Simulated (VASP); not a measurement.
The system is SrTe.

```
Sr Te
1.0
     0.31035    3.81318    3.81318
     3.81318    0.31035    3.81318
     3.81318    3.81318    0.31035
Sr Te
1 1
Direct
  0.00830 0.00830 0.00830
  0.24170 0.24170 0.24170
```

The cell was built by a generator and needn't be a form met in nature.

The cell isn't the ideal one: epitaxial_111 strain -6.0%.

Base run:

- Program: VASP 6.6.1
- Functional: r2SCAN
- Potentials or basis: VASP PAW PBE potentials, release 64 (Sr_sv, Te)
- Cutoff: 520 eV
- k mesh: 6 × 6 × 6
- Occupations: gaussian, width 0.01 eV
- Spin: no spin polarisation

Its results: band gap on the k mesh 3.03 eV, indirect (least direct gap 3.20 eV); pressure 1.2 GPa.

The run is repeated on the same cell with these changes: functional from r2SCAN to PBE; occupations from gaussian, width 0.01 eV to fermi-dirac, width 0.02 eV. What comes out?

Band gap on the k mesh 2.59 eV, indirect (least direct gap 2.75 eV); pressure 1.3 GPa.

Caveats: spin-orbit coupling is left out, which moves the levels of the heavy elements; the PAW data sets were made with another functional, which shifts forces and pressure a little (some runs).

A k mesh can miss the band edges.

Wall-clock times with 2 atoms in the input: PBE single point, 36 s; r2SCAN single point, 2 min. They ran on one MPI rank of Intel Xeon Platinum 8488C (Sapphire Rapids). Launch command: `mpirun -np 1 vasp_std > vasp.out`. Each time covers all that its run computed. The hosts were shared with other jobs.
